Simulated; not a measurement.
An input:

```yaml
crystal:
  lattice:
    - [-1.769245776, 1.4557748555, 1.297707801]
    - [1.4557748555, -1.769245776, 1.297707801]
    - [3.312246495, 3.312246495, -1.8718303661]
  atoms:
    - { symbol: Cu, position: [0.9585120015, 0.0414879985, 0.0] }
    - { symbol: Cu, position: [0.7914879985, 0.2085120015, 0.5] }
hamiltonian:
  xc: rpbe
  pseudopotentials:
    kind: paw
    paw:
      Cu: "pseudopotentials/Cu.paw"
basis:
  ecutwfc: 420
  fft_grid_basis: typed
kpoints:
  mp_grid: { grid: [18, 18, 9], shift: [0, 0, 0] }
magnetization:
  spin_polarized: false
scf:
  occupations: { method: fermi_dirac, width: 0.1 }
  lower_state_search: "off"
output:
  stress: true
```

Output

```
Engine: dft, x86_64-unknown-linux-gnu
Pseudopotentials: kind: paw
Pseudopotential: Cu, paw, valence charge 19, recommended cutoff 420 eV (normal) 
Functional definition: RPBE
  parameter kappa = 0.804
  parameter beta = 0.06672455060314922
  exchange = rpbe_x(kappa = kappa, mu = beta*pi^2/3)
  correlation = pbe_c(beta = beta)
Crystal: 2 atoms, lattice volume = 25.832 Å³
Basis set: ecut = 420 eV, 525 PW (Γ)
Bands: 23, of which v1, the nominal top of the filled ones, is band 19 counted from 1 (18 counted from 0)
Symmetry: 4 space group operations
Space group: C2/c (ITA 15), of the structure as read, at distance tolerance 3.0e-5 Å
k-points: 775 of 2916
Non-local potential: Cu, projectors of the file, l = 0: 3, l = 1: 2, l = 2: 3, l = 3: 1
PAW form: soft (Blöchl's): semilocal exchange-correlation on the pseudo side does not see the compensation charge
PAW frozen core: Cu, regenerated for the run's functional, and the local potential with it (the file was generated under x = pbe(κ = 0.804, μ = 0.2195149727645171), c = pbe(β = 0.06672455060314922))
PAW one-centre angular grid: Cu, 590 points (default); XC on 64 Gauss nodes
Initial density: superposition of atomic densities (neutral atoms: chi_scale 0, normalization atom), corrected by the library's trained network
Initial wavefunctions: pseudopotential atomic-orbital guess
Functional: x = rpbe, c = pbe(β = 0.06672455060314922)
SCF iter   1: F=—  HF=-13260.714956 eV  |F-HF|=—  |Δ(HF+E_count)|=         —  Δρ=9.13e-3  dr2=1.08e-2  ethr=1.77e-3  ⟨swp⟩=4.6  Hψ=64962  notcnv=0
SCF iter   2: F=—  HF=-13260.713166 eV  |F-HF|=—  |Δ(HF+E_count)|=   1.79e-3  Δρ=2.42e-3  dr2=7.87e-4  ethr=2.85e-5  ⟨swp⟩=2.3  Hψ=33038  notcnv=0
SCF iter   3: F=—  HF=-13260.713140 eV  |F-HF|=—  |Δ(HF+E_count)|=   2.59e-5  Δρ=6.84e-4  dr2=5.77e-5  ethr=2.07e-6  ⟨swp⟩=1.0  Hψ=17836  notcnv=0
SCF iter   4: F=—  HF=-13260.713143 eV  |F-HF|=—  |Δ(HF+E_count)|=   3.06e-6  Δρ=3.98e-5  dr2=1.17e-7  ethr=1.52e-7  ⟨swp⟩=2.6  Hψ=25601  notcnv=0
iter 5 did not close the SCF: its close was put off for the readings that it lacked (scf_convergence_deferred on its scf_iter line)
SCF iter   5: F=-13260.713144 eV  HF=-13260.713144 eV  |F-HF|=1.51e-9  |Δ(HF+E_count)|=   3.69e-7  Δρ=6.30e-6  dr2=6.83e-9  ethr=3.07e-10  ⟨swp⟩=2.2  Hψ=32598  notcnv=0
SCF iter   6: F=-13260.713144 eV  HF=-13260.713144 eV  |F-HF|=2.55e-11  |Δ(HF+E_count)|=   1.92e-9  Δρ=3.16e-7  dr2=1.44e-11  ethr=1.80e-11  ⟨swp⟩=2.3  Hψ=57671  notcnv=0
SCF 1 converged in 6 iterations: F = -13260.713144 eV  dr2 = 1.44e-11
SCF converged after 6 iterations
Free energy (F): -13260.713144 eV
Harris-Foulkes:  -13260.713144 eV  (|F-HF|=2.55e-11)
Internal energy: -13260.688766 eV  (E = F + TS)
E sigma→0 (E₀):  -13260.700955 eV
Entropy (-TS):   -0.024378 eV (-12.189 meV/atom)
Fermi energy:    15.057112 eV
--- Per-component energies (eV) ---
  E_band       = -775.145842
  E_kinetic    = 597.415272
  E_local      = -8430.413188  (includes V_loc(G=0)·N_el)
  E_nonlocal   = 781.732828
  E_hartree    = 3706.509753
  E_xc         = -177.704368
  E_vxc        = -228.843878  (∫ρ·V_xc dr)
  E_paw        = -3339.248381  (= ΣΔE_a)
  E_vpaw       = -908.057081  (= ΣTr[D̂ρ^β])
  E_aug_tail   = 0.000590  (compensation charges beyond the density's cutoff)
  E_ewald      = -6398.896748
  E_core_change = -0.084522  (= ΣΔE_core)
  E_smearing   = -0.024378  (= −TS)
  E_closure    = -0.000000  (closes the sum)
  Σ components = -13260.713144   (vs F -13260.713144, Δ=0.00e0)
--- Stress (GPa, compression-positive) ---
       -4.310236       0.222472       0.063273
        0.222472      -4.310236       0.063273
        0.063273       0.063273      -4.563656
  P = ⅓ Tr σ = -4.3947 GPa (-43.947 kbar)
```

Command:

```sh
dft run input.yaml --threads 2 --pin off --max-ram 5120MiB --backend cpu --events-out ev --progress --plain --runs-dir out
```

On 2 threads of Intel(R) Xeon(R) 6975P-C (Granite Rapids) (shared host) this took about 6 s of wall time and 11 s of CPU time.
